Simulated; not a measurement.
Level of theory: DFT PBE, scalar-relativistic, plane waves, PAW. All cells share a 420 eV cutoff and Γ-centred k meshes spaced at most about 0.3 Å⁻¹ (about 0.25 or finer for metals, 2π included). No spin polarisation.

All energies are static (0 K, no zero-point motion).

Compare these two cells of SnGe2, each relaxed at this level.

A.

```xyz
6
Lattice="-2.1297 6.4453 3.0461 2.1297 -6.4453 3.0461 2.1297 6.4453 -3.0461" Properties=species:S:1:pos:R:3 pbc="T T T"
Sn    2.1297   -3.2226    2.4416
Sn    0.0000    9.6679    0.6045
Ge    0.0000    5.4995    0.8229
Ge    2.1297    5.4995    2.2232
Ge    0.0000    0.9458    0.8229
Ge    2.1297    0.9458    2.2232
```

B.

```xyz
6
Lattice="-2.6907 2.6907 4.6245 2.6907 -2.6907 4.6245 2.6907 2.6907 -4.6245" Properties=species:S:1:pos:R:3 pbc="T T T"
Sn    0.0000    0.0000    0.0000
Sn    0.0000    2.6907    2.3123
Ge    0.0000    0.0000    5.9616
Ge    2.6907    0.0000    3.6494
Ge    0.0000    0.0000    3.2875
Ge    2.6907    0.0000    0.9752
```

**Question.** Which form is favoured at zero pressure, and by what margin per atom?

**Answer.** A is lower, by 125 meV/atom. A has Sn and Ge ordered on diamond sites, space group Imma (No. 74), 27.9 Å³/atom and no gap on its mesh; B has space group I4_1/amd (No. 141), 22.3 Å³/atom and no gap. Counting Ge atoms around Sn (those within 1.25 times the shortest such distance or 1.15 times the sum of covalent radii; a plus sign parts nearer from farther groups), A has Sn 2 and B has Sn 4+2. The lower one is the more open, so pressure narrows the difference. Even the lower one lies +0.05 eV/atom against the reference forms of the elements (uncorrected), so neither is stable at this level. In A, Sn is surrounded by 2 Ge at 2.69 Å and 2 Sn at 2.81 Å; around Ge lie 3 Ge at 2.51–2.55 Å and 1 Sn at 2.69 Å. In B, Sn has 4 Ge at 2.86 Å and 2 Ge at 3.29 Å; around Ge lie 3 Ge at 2.67–2.71 Å, 2 Sn at 2.86 Å and 1 Sn at 3.29 Å. Both come from invented guesses. The lowest form computed isn't among them: it has Sn and Ge ordered on diamond sites, space group P-3m1 (No. 164), 28.0 Å³/atom and lies 10 meV/atom below the best shown.

The zero gap of Imma may come from the functional, which often closes small gaps. Cells relaxed within their symmetry can be saddle points. Some candidate types were left out of the draw beforehand, so a known form may be missing.
